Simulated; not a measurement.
# 5 guesses for Mg₂C and where they end

Method: DFT PBE, scalar-relativistic, plane waves, PAW. All cells share a 420 eV cutoff and Γ-centred k meshes spaced at most about 0.3 Å⁻¹ (about 0.25 or finer for metals, 2π included). Collinear spin in cells that started with moments and kept them past the coarse steps, no spin elsewhere.

Each guess was relaxed in cell and atoms at zero pressure, within the symmetry of its start. These are static total energies at zero pressure. Coordination counts C atoms around Mg (those within 1.25 times the shortest such distance or 1.15 times the sum of covalent radii).

```csv
guess,made from,start group,V start (Å³/atom),end group,V end (Å³/atom),coordination at the end,gap on mesh (eV),E over the lowest end (meV/atom)
1,MoSe2 type,P-6m2,20.8,?,?,?,?,?
2,Si2Ir type,Fm-3m,16.1,Fm-3m (anti-fluorite),13.6,Mg 4,0.74,0
3,random cell,I4/mmm,16.1,I4/mmm,18.3,Mg 2,0,485
4,Ti2O type,P-3m1,14.4,P-3m1 (anti-cadmium iodide),17.7,Mg 3,0,268
5,Ti2Ag type,I4/mmm,16.4,I4/mmm,14.7,Mg 4,0,508
```

Guess 1 as it starts:

```
CELL_PARAMETERS angstrom
2.38714 0.00000 0.00000
-1.19357 2.06733 0.00000
0.00000 0.00000 12.64706
ATOMIC_POSITIONS crystal
Mg 0.33333 0.66667 0.09401
Mg 0.33333 0.66667 0.90599
C 0.00000 0.00000 0.00000
```

**Question.** Predict the end of this guess and its energy over the lowest end.

**Answer.** It ends in space group P-6m2 (No. 187), with a = 3.198 Å, c = 5.929 Å, 17.5 Å³/atom and no gap. It lies 0.54 eV/atom over the lowest end, above guess 5 and so the highest of the set. Counting C atoms around Mg, this end has Mg 3 and the lowest (guess 2) has Mg 4.

```yaml
crystal:
  lattice:
    - [3.19760, 0.00000, 0.00000]
    - [-1.59880, 2.76920, 0.00000]
    - [0.00000, 0.00000, 5.92901]
  atoms:
    - { symbol: Mg, position: [0.33333, 0.66667, 0.22089] }
    - { symbol: Mg, position: [0.33333, 0.66667, 0.77911] }
    - { symbol: C, position: [0.00000, 0.00000, 0.00000] }
```

Formation energies are uncorrected and refer to the elements' standard structures at the same level.

**Question.** Is the lowest end bound against the elements?

**Answer.** No: its formation energy is +0.260 eV/atom. A positive value: parting into the elements would lower its energy.

No dispersion correction is applied, so the spacing and binding between layers, chains or molecules are poorly described (P-3m1), and this can change margins and order among such cells. Kohn–Sham gaps at this level usually fall short of measured ones. The reference form of C is held partly by dispersion forces, which this level lacks. Cells relaxed within their symmetry can be saddle points. A lower structure may well exist outside this small set. Some candidate types were left out of the draw beforehand, so a known form may be missing.

Cost: 5 of the runs behind this (PBE cell relaxation; inputs of 3 atoms) took 3.2 s to 3 min of wall time each (median 67 s), on one thread of Arm Neoverse V2. Launch command: `dft run input.yaml --threads 1 --pin off --max-ram 2560MiB --backend cpu --events-out ev --progress --plain --runs-dir out`. The hosts were shared with other jobs. The program was a development build.
